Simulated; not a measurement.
## Be2Br: before and after

Level of theory: DFT PBE, scalar-relativistic, plane waves, PAW. Settings: cutoff 420 eV, Γ-centred meshes no coarser than 0.19 Å⁻¹ for metals and 0.3 Å⁻¹ for insulators (2π included), Gaussian smearing.

The start was the marcasite type (Pnnm, No. 58), relaxed within its symmetry. A cell of 6 atoms (1 times the primitive one) was then disturbed at random, relaxed without symmetry and relaxed once more on a fine mesh. For metals, differences of a few meV/atom aren't resolved.

Before:

```cif
data_structure
_symmetry_space_group_name_H-M 'Pnnm'
_symmetry_Int_Tables_number 58
_cell_length_a 5.3347
_cell_length_b 6.0849
_cell_length_c 3.2784
_cell_angle_alpha 90.000
_cell_angle_beta 90.000
_cell_angle_gamma 90.000
_cell_volume 106.42
loop_
_atom_site_label
_atom_site_type_symbol
_atom_site_symmetry_multiplicity
_atom_site_Wyckoff_symbol
_atom_site_fract_x
_atom_site_fract_y
_atom_site_fract_z
_atom_site_occupancy
Be1 Be 4 g 0.14777 0.39425 0.00000 1
Br1 Br 2 a 0.00000 0.00000 0.00000 1
```

After:

Space group P1 (No. 1). a = 3.753 Å, b = 5.613 Å, c = 5.657 Å, α = 72.96°, β = 86.16°, γ = 83.56°
```json
{"atom": "Be", "site": "1a", "symmetry": "1", "x": "0.1977", "y": "0.9589", "z": "0.3351"}
{"atom": "Be", "site": "1a", "symmetry": "1", "x": "0.1608", "y": "0.3007", "z": "0.3603"}
{"atom": "Be", "site": "1a", "symmetry": "1", "x": "0.6813", "y": "0.2430", "z": "0.2324"}
{"atom": "Be", "site": "1a", "symmetry": "1", "x": "0.1503", "y": "0.5175", "z": "0.0066"}
{"atom": "Br", "site": "1a", "symmetry": "1", "x": "0.0727", "y": "0.9265", "z": "0.9743"}
{"atom": "Br", "site": "1a", "symmetry": "1", "x": "0.2373", "y": "0.5533", "z": "0.5913"}
```

Question: Is this a distortion of the same structure or a reconstruction, and what lowers the energy?

Answer: A reconstruction, from Pnnm (No. 58) to P1 (No. 1). Each Be has on average 2.5 Be contacts in place of 1, longer on average (2.04 → 2.09 Å); Be–Br bonds form, at 2.19 Å where the closest pair was 2.53 Å apart.

Question: What does it gain?

Answer: 722 meV/atom, with the volume going from 17.74 to 18.86 Å³/atom. Against the elements the energy goes from 0.97 to 0.25 eV/atom, so the compound stays hypothetical.

Cost: 4 runs of about 7.4 core-minutes in all, on Intel Xeon 6975P-C (Granite Rapids) (shared hosts).